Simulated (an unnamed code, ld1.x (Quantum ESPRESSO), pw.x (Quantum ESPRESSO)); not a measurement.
Equation-of-state test of one ultrasoft potential (Li)

ld1.x (Quantum ESPRESSO) 7.5 input, shortened:

```
&input
   title='Li', zed=3., rel=1, dft='PBE', iswitch=3,
   config='[He] 2s1 2p0 3d-2'
 /
 &inputp
   pseudotype=3, tm=.true., lloc=-2, rcloc=4.15,
   nlcc=.false.,
   which_augfun='PSQ', rmatch_augfun_nc=.true.
 /
5
1S  1  0   2.00   0.00  1.05  1.45  0.0
2S  2  0   1.00   0.00  1.05  1.45  0.0
2P  2  1   0.00   0.00  4.20  4.55  0.0
2P  2  1   0.00   0.45  4.20  4.55  0.0
3D  3  2  -2.00  -0.05  3.60  4.15  0.0
 &test
   configts(1)='1s2 2s1 2p0'
 /
```

Atomic tests: cutoffs needed: 40 Ry and 50 Ry (the cutoffs (Ry, on a coarse ladder) from which the occupation-weighted sum of valence levels, in a spherical-Bessel basis at the reference potential, stays within 10 and 1 mRy of its value at 400 Ry); ghost test: no extra level below or beside the all-electron valence levels (s, p, d, f tested) (spherical-Bessel basis up to 400 Ry, 20 bohr box); configuration tests: 4 of 4 tests not solved or not reliable.

Crystal test: fcc Li in pw.x 7.5, no spin, 13³ k-points, Fermi–Dirac smearing 0.01 Ry, cutoffs 60/480 Ry. The lattice is a test structure that the element need not adopt, and mesh and smearing are coarse.

pw.x input:

```
&control
  calculation='scf', prefix='x', pseudo_dir='./', outdir='./tmp', tstress=.true., disk_io='low'
/
&system
  ibrav=0, nat=1, ntyp=1, ecutwfc=60, ecutrho=480, nbnd=8,
  occupations='smearing', smearing='fd', degauss=0.01
/
&electrons
  conv_thr=1e-09, mixing_beta=0.4, electron_maxstep=70
/
ATOMIC_SPECIES
Li 1.0 Li.UPF
CELL_PARAMETERS angstrom
  0.00000000 2.16685863 2.16685863
  2.16685863 0.00000000 2.16685863
  2.16685863 2.16685863 0.00000000
ATOMIC_POSITIONS crystal
Li 0.0000 0.0000 0.0000
K_POINTS automatic
13 13 13 0 0 0
```

```bash
pw.x < Li.scf.in > Li.scf.out
```

Question: How does the run end?

Answer: It converges; the pressure is 0.56 GPa against -0.05 GPa from all-electron LAPW. The largest radius (4.55 bohr) exceeds half the bond length (2.90 bohr), so the spheres overlap, which is one possible source of error among others. This is a poor potential for the solid. Atomic configuration tests: 4 of 4 tests not solved or not reliable. The log shows:

```
     lattice parameter (alat)  =       5.7909  a.u.
     unit-cell volume          =     137.3151 (a.u.)^3
     number of electrons       =         3.00
     number of Kohn-Sham states=            8
     kinetic-energy cutoff     =      60.0000  Ry
     charge density cutoff     =     480.0000  Ry
     scf convergence threshold =      1.0E-09
     Exchange-correlation= PBE
     number of k points=    84  Fermi-Dirac smearing, width (Ry)=  0.0100
     iteration #  1     ecut=    60.00 Ry     beta= 0.40
     total energy              =     -14.56697401 Ry
     estimated scf accuracy    <       0.00066294 Ry
     iteration #  2     ecut=    60.00 Ry     beta= 0.40
     total energy              =     -14.56690588 Ry
     estimated scf accuracy    <       0.00021472 Ry
     iteration #  3     ecut=    60.00 Ry     beta= 0.40
     total energy              =     -14.56691729 Ry
     estimated scf accuracy    <       0.00000119 Ry
     iteration #  4     ecut=    60.00 Ry     beta= 0.40
     total energy              =     -14.56691806 Ry
     estimated scf accuracy    <       0.00000015 Ry
     iteration #  5     ecut=    60.00 Ry     beta= 0.40
     total energy              =     -14.56691811 Ry
     estimated scf accuracy    <       0.00000002 Ry
     iteration #  6     ecut=    60.00 Ry     beta= 0.40
     total energy              =     -14.56691809 Ry
     estimated scf accuracy    <       0.00000005 Ry
     iteration #  7     ecut=    60.00 Ry     beta= 0.40
     the Fermi energy is     0.9480 ev
!    total energy              =     -14.56691809 Ry
     estimated scf accuracy    <          1.8E-10 Ry
     smearing contrib. (-TS)   =      -0.00222335 Ry
     The total energy is F=E-TS. E is the sum of the following terms:
     one-electron contribution =      -9.85040817 Ry
     hartree contribution      =       3.75402813 Ry
     xc contribution           =      -3.42972094 Ry
     ewald contribution        =      -5.03859376 Ry
     convergence has been achieved in   7 iterations
          total   stress  (Ry/bohr**3)                   (kbar)     P=        5.59
```

Run time: one of the runs behind this took 2.1 s (wall time) on one thread (processor not recorded).
